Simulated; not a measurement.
What DFT gives for LaAsRh

```
As Rh La
1.0
     5.97634    0.00000    0.00000
    -3.00800    7.54015    0.00000
     0.00000    0.00000   11.72504
As Rh La
2 2 2
Direct
  0.87056 0.99682 0.05855
  0.37235 0.49331 0.19367
  0.70907 0.66888 0.05568
  0.21851 0.16593 0.18773
  0.27939 0.83302 0.06669
  0.78780 0.33698 0.19518
```

The numbers come from plane-wave PAW DFT: PBE, no spin polarisation, 420 eV, 3×3×1 Γ-centred k points, fermi-dirac occupations (width 0.1 eV). Nothing was relaxed.

Q: Is there a gap?

A: It is a metal, with about 6.7 states/eV a cell as the mean within 0.25 eV of the Fermi level, mostly Rh d (36 %), As p (23 %) and La d (23 %).

Q: Where is the largest force?

A: The largest is on Rh3: 1.12 eV/Å, components (-0.24, 0.35, 1.03). It makes 71° with the line to a nearest neighbour, As1 at 2.47 Å.

Q: How is the charge shared?

A: Bader charges in e: La +1.50, As -0.79 to -0.74, Rh -0.75 to -0.72. In the mean La gives up most and As takes most.

Q: Describe some of the short contacts.

A: As–Rh at 2.47 Å: least valence density 0.52 e/Å³ and ELF 0.45 there. La–Rh at 3.16 Å: least valence density 0.20 e/Å³ and ELF 0.22 there. La–As at 3.18 Å: least valence density 0.18 e/Å³ and ELF 0.18 there. Both are smooth PAW fields, read partly inside the augmentation spheres.

Q: What is the formation energy?

A: 0.05 eV an atom against the elements' usual phases (free molecules for gases, crystals otherwise, with no correction for O₂ or N₂), so at this geometry it isn't bound against them. Relaxing would lower it.

Origin: a slab in vacuum, so it need not be a known compound. Caveats: the exchange-correlation potential is rough where the density is thin; many states at the Fermi level without spin polarisation, so a magnetic state may lie lower; the k mesh is coarse if the cell is a metal; stress is the mean over slab and vacuum; f levels without a U or exact exchange are poorly placed.

Timing: the run behind this (6 atoms in its input) took 1.9 min of wall time on 2 threads (processor not recorded). The program was a development build.
